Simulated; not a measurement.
## A trial form of ZrC

Method: DFT PBE, scalar-relativistic, plane waves, PAW. Cutoff 420 eV, Gaussian smearing, Γ-centred meshes. Cell and atoms relax first on a coarse mesh and then on a finer one. In between, the cell is made exact in the group found at 0.06 Å. In metals the finer mesh still leaves noise of several meV/atom or more. The steps can't lower the symmetry of their start. No spin polarisation in the relaxation; trial moments died out in a coarse test.

Recipe of this trial structure of ZrC: 6-connected net, two elements alternating (P-6m2, No. 187). The dimensions are guesses.

```
CELL_PARAMETERS angstrom
3.41537 0.00000 0.00000
-1.70769 2.95780 0.00000
0.00000 0.00000 3.29669
ATOMIC_POSITIONS crystal
Zr 0.66667 0.33333 0.00000
C 0.33333 0.66667 0.50000
```

Energies over the elements count from the elements' standard structures at the same level, with no fitted energy shifts.

Problem. Which structure results?

Solution. The symmetry stays P-6m2 (No. 187). The end has the tungsten carbide type. The volume per atom shrinks by 18.3 %, from 16.7 to 13.6 Å³. The shortest distance goes from 2.57 Å (Zr–C) to 2.39 Å (Zr–C). The energy falls by about 0.36 eV/atom (the start's value is from the coarse mesh). Conventional cell: a = 3.270 Å, c = 2.940 Å. Around Zr lie 6 C at 2.39 Å and 2 Zr at 2.94 Å; C has 6 Zr at 2.39 Å.

```xyz
2
Lattice="3.2698 0.0000 0.0000 -1.6349 2.8317 0.0000 0.0000 0.0000 2.9401" Properties=species:S:1:pos:R:3 pbc="T T T"
Zr    1.6349    0.9439    0.0000
C     0.0000    1.8878    1.4700
```

Problem. Give its energy and gap.

Solution. The energy over the elements is −0.13 eV/atom and the gap on the 18×18×18 mesh of the 2-atom cell is 0 eV (a metal).

The last run used Gaussian smearing of 0.10 eV. The reference form of C is held partly by dispersion forces, which this level lacks. A structure relaxed within its symmetry needn't be a true minimum. Another cell of ZrC relaxed alike, in P6_3/mmc, lies 0.43 eV/atom lower, so this cell isn't the stable form at this level.

Wall time of the runs, where recorded: PBE single point (2 runs, 2 atoms), 7.6 to 17 s each; PBE cell relaxation (3 runs, 2 to 8 atoms), 41 s to 4.3 min each. They ran on one thread of Intel Xeon at 2.5 GHz (Skylake/Cascade Lake). Launch command: `dft run input.yaml --threads 1 --pin off --max-ram 2560MiB --backend cpu --events-out ev --progress --plain --runs-dir out`. Each time covers all that its run computed. The hosts were shared with other jobs. The program was a development build.
